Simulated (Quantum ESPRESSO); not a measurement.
TiS in Quantum ESPRESSO: the effect of functional

The system is TiS.

```xyz
2
Lattice="3.6087 0.0000 0.0000 -1.8043 3.1252 0.0000 0.0000 0.0000 3.5219" Properties=species:S:1:pos:R:3 pbc="T T T"
Ti    0.0000    0.0000    0.0000
S     1.8043    1.0417    1.7609
```

The cell comes from a database or a generator and needn't be the stable form of this composition.

Alike in all runs:

* Program: Quantum ESPRESSO 7.5
* Task: single point
* Potentials or basis: PseudoDojo 0.4.1 SR PBE standard
* Cutoff: 1143 eV
* Density cutoff: 4572 eV
* k mesh: 6 × 6 × 5
* Occupations: gaussian, width 0.05 eV
* Spin: collinear spin, ferromagnetic start
* Starting moments: [2.0, 0.0] μB
* Hubbard terms: Ti d U = 7 eV

```tsv
functional	pressure (GPa)
LDA	-6.2
PBEsol	-3.9
PBE	-0.5
revPBE	1.3
RPBE	?
PW91	-0.4
```

**Question.** What does the run with functional RPBE give?

**Answer.** Pressure 1.9 GPa.

Caveats: the potentials were made for another functional, which shifts forces and pressure (some runs).

Wall time of the runs with 2 atoms in the input: PW91+U single point, 22 s; RPBE+U single point, 23 s; PBEsol+U single point, 25 s; revPBE+U single point, 26 s; PBE+U single point, 26 s; LDA+U single point, 27 s. They ran on 2 MPI ranks of Arm Neoverse V2. This isn't a like-for-like benchmark. The hosts were shared with other jobs.
